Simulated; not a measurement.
Theory: DFT PBE, scalar-relativistic, plane waves, PAW. Several structures of ZrInF3 were relaxed, and the powder pattern of one of them was computed from 10° to 70° in 2θ (λ = 1.5406 Å; lines under 1 % are left out).

Cu Kα1 powder pattern (kinematic, no thermal factors).
2θ (°) (relative intensity): 10.43 (41), 20.95 (46), 25.07 (4), 27.22 (100), 31.65 (12), 32.89 (25), 35.75 (25), 37.34 (16), 40.80 (15), 41.80 (16), 42.64 (1), 48.48 (31), 50.10 (25), 51.46 (17), 52.66 (3), 54.06 (3), 56.15 (12), 59.18 (22), 61.68 (7), 62.43 (8), 66.10 (1), 66.52 (10), 67.66 (6)

**Question.** Which structure gives it?
1.

Space group Pm-3m (No. 221). a = 4.428 Å, b = 4.428 Å, c = 4.428 Å, α = 90.00°, β = 90.00°, γ = 90.00°
```csv
atom,site,symmetry,x,y,z
Zr,1b,m-3m,0.5000,0.5000,0.5000
In,1a,m-3m,0.0000,0.0000,0.0000
F,3c,4/mm.m,0.0000,0.5000,0.5000
```

2.

Space group P6/mmm (No. 191). a = 4.412 Å, b = 4.412 Å, c = 6.402 Å, α = 90.00°, β = 90.00°, γ = 120.00°
| atom | site | symmetry | x | y | z |
| --- | --- | --- | --- | --- | --- |
| Zr | 1b | 6/mmm | 0.0000 | 0.0000 | 0.5000 |
| In | 1a | 6/mmm | 0.0000 | 0.0000 | 0.0000 |
| F | 3g | mmm | 0.5000 | 0.0000 | 0.5000 |

3.

Space group P4mm (No. 99). a = 3.549 Å, b = 3.549 Å, c = 8.474 Å, α = 90.00°, β = 90.00°, γ = 90.00°
```tsv
atom	site	symmetry	x	y	z
Zr	1a	4mm	0.0000	0.0000	0.1429
In	1b	4mm	0.5000	0.5000	0.7558
F	2c	2mm.	0.5000	0.0000	0.2682
F	1b	4mm	0.5000	0.5000	0.0533
```

**Answer.** 3. Its strongest line, at 2θ = 27.22°, has d = λ/(2 sin θ) = 3.273 Å and is the (1 0 1) reflection of the conventional P4mm cell with a = 3.549 Å, c = 8.474 Å. The others have their strongest lines at 28.5° (1); 23.3° (2).

The cells needn't be stable.
